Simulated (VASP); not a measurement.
# HfC: energy along a vibration (SMASS = -2)

HfC, I4mm (no. 107), 2 atoms in the cell. PBE, energy along a line of displacements; PAW potentials Hf_pv, C (PBE set).

Mode: optical mode at Gamma along x; Step along the mode (Å): 0.01.

## Input

INCAR:
```
SYSTEM = HfC
GGA = PE
PREC = Accurate
ENCUT = 600
EDIFF = 1E-8
ALGO = Normal
LREAL = .FALSE.
LASPH = .TRUE.
ISMEAR = 1
SIGMA = 0.1
ISYM = 0
LWAVE = .FALSE.
LCHARG = .FALSE.
IBRION = 0
SMASS = -2
POTIM = 1
NSW = 9
NELMIN = 4
KPAR = 2
```

KPOINTS:
```
Automatic mesh
0
Gamma
  14 14 14
  0 0 0
```

POSCAR:
```
HfC
1.0
    0.0000000000      2.3250000000      2.3250000000
    2.3250000000      0.0000000000      2.3250000000
    2.3250000000      2.3250000000      0.0000000000
Hf C
1 1
Direct
    0.5005423616      0.4994576384      0.4994576384
   -0.0080597889      0.0080597889      0.0080597889

    0.0006304954   0.0000000000   0.0000000000
   -0.0093695046   0.0000000000   0.0000000000
```

Commands:
```
cat potpaw_PBE.64/Hf_pv/POTCAR potpaw_PBE.64/C/POTCAR > POTCAR
mpirun -np 2 vasp_std > vasp.out
```

## Result

- Harmonic frequency (THz, negative if unstable): 12.88
- Force constant (eV/Å²): 7.64
- Cubic term (eV/Å³): 0.0
- Quartic term (eV/Å⁴): -26

Energy along the mode:

| Displacement (Å) | Energy (meV) |
|---|---|
| -0.040 | 6.049 |
| -0.030 | 3.419 |
| -0.020 | 1.523 |
| -0.010 | 0.381 |
| 0.000 | 0.000 |
| 0.010 | 0.381 |
| 0.020 | 1.523 |
| 0.030 | 3.419 |
| 0.040 | 6.049 |

OSZICAR:
```
N       E                     dE             d eps       ncg     rms          rms(c)
DAV:   1     0.234730911467E+02    0.23473E+02   -0.88332E+03 30312   0.139E+03
DAV:   2    -0.223804535815E+02   -0.45854E+02   -0.43141E+02 38075   0.224E+02
DAV:   3    -0.242069933093E+02   -0.18265E+01   -0.17910E+01 39358   0.328E+01
DAV:   4    -0.242253538440E+02   -0.18361E-01   -0.18340E-01 36434   0.330E+00
DAV:   5    -0.242255938292E+02   -0.23999E-03   -0.23993E-03 39445   0.324E-01    0.569E+01
DAV:   6    -0.211210556854E+02    0.31045E+01   -0.20335E+01 33766   0.232E+01    0.407E+01
DAV:   7    -0.210533378341E+02    0.67718E-01   -0.65109E-01 35319   0.623E+00    0.248E+01
DAV:   8    -0.210469078793E+02    0.64300E-02   -0.60352E-02 34799   0.246E+00    0.596E+00
DAV:   9    -0.210405387593E+02    0.63691E-02   -0.30519E-02 34304   0.106E+00    0.186E+00
DAV:  10    -0.210403114905E+02    0.22727E-03   -0.95084E-04 36012   0.265E-01    0.429E-01
DAV:  11    -0.210403062830E+02    0.52074E-05   -0.20767E-04 35157   0.106E-01    0.745E-02
DAV:  12    -0.210403030385E+02    0.32445E-05   -0.93048E-06 35468   0.260E-02    0.738E-02
[... left out ...]
      7 T=   451. E= -.20986510E+02 F= -.21044828E+02 E0= -.21044823E+02  EK= 0.58318E-01 SP= 0.00E+00 SK= 0.00E+00
      8 T=   451. E= -.20984614E+02 F= -.21042932E+02 E0= -.21042914E+02  EK= 0.58318E-01 SP= 0.00E+00 SK= 0.00E+00
[... last step whole ...]
       N       E                     dE             d eps       ncg     rms          rms(c)
DAV:   1    -0.210403028499E+02    0.26290E-02   -0.67570E-03 54539   0.549E-01    0.222E-03
DAV:   2    -0.210403020847E+02    0.76513E-06   -0.25246E-06 30596   0.132E-02    0.106E-03
DAV:   3    -0.210403020850E+02   -0.25739E-09   -0.18018E-08 23852   0.108E-03    0.586E-04
DAV:   4    -0.210403020847E+02    0.26921E-09   -0.10986E-09 16121   0.321E-04
      9 T=   451. E= -.20981984E+02 F= -.21040302E+02 E0= -.21040255E+02  EK= 0.58318E-01 SP= 0.00E+00 SK= 0.00E+00
```

Limits: NELMIN = 4 forces that many electronic steps, so a loose EDIFF looks better here than it is.

VASP 6.6.1 took 335 s on 2 cores (Intel Xeon 6975P-C (Granite Rapids)), a shared host.
